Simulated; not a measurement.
# What a trial cell of SbAs₂ relaxes into

Method: DFT PBE, scalar-relativistic, plane waves, PAW. Cutoff 420 eV, Γ-centred k mesh, Gaussian smearing, no spin polarisation in the final step.

SbAs₂ was placed on the sites of a reported MgGa2 cell (P6_3/mmc, No. 194), with Sb in place of Mg, As in place of Ga, at a guessed volume.

```xyz
6
Lattice="4.6993 0.0000 0.0000 -2.3496 4.0697 0.0000 0.0000 0.0000 7.5547" Properties=species:S:1:pos:R:3 pbc="T T T"
Sb    0.0000    0.0000    1.8887
Sb    0.0000    0.0000    5.6661
As    0.0000    2.7131    3.3996
As    2.3496    1.3566    7.1770
As    0.0000    2.7131    0.3777
As    2.3496    1.3566    4.1551
```

Cell and atoms relax at zero pressure; the relaxation can't lower the symmetry of the start.

Formation energies are uncorrected and refer to the elements' standard structures at the same level.

Which crystal results?

It keeps P6_3/mmc (No. 194), but not the shape of the type it started on. Conventional cell: a = 3.919 Å, c = 10.589 Å. Sb is coordinated by 6 As at 2.94 Å; around As lie 3 As at 2.73 Å and 3 Sb at 2.94 Å.

```
Sb As
1.0
     3.91869    0.00000    0.00000
    -1.95935    3.39369    0.00000
     0.00000    0.00000   10.58941
Sb As
2 4
Direct
  0.00000 0.00000 0.25000
  0.00000 0.00000 0.75000
  0.33333 0.66667 0.42786
  0.66667 0.33333 0.92786
  0.33333 0.66667 0.07214
  0.66667 0.33333 0.57214
```

What are its volume, energy, density and gap?

The volume per atom is 23.47 Å³, the density is 6.41 g/cm³ and the energy over the elements is 0.15 eV/atom. The gap on the 12×12×6 mesh is 0 eV (a metal).

The final run used a 12×12×6 mesh on its 6-atom cell and 0.10 eV smearing. The k mesh leaves about 4 meV/atom of noise in metals. Spin–orbit coupling is left out. Symmetry constrained the relaxation, so the result can be a saddle point.

Cost: 2 runs of about 12 core-minutes in all, on Intel Xeon Platinum 8375C (Ice Lake) (shared hosts).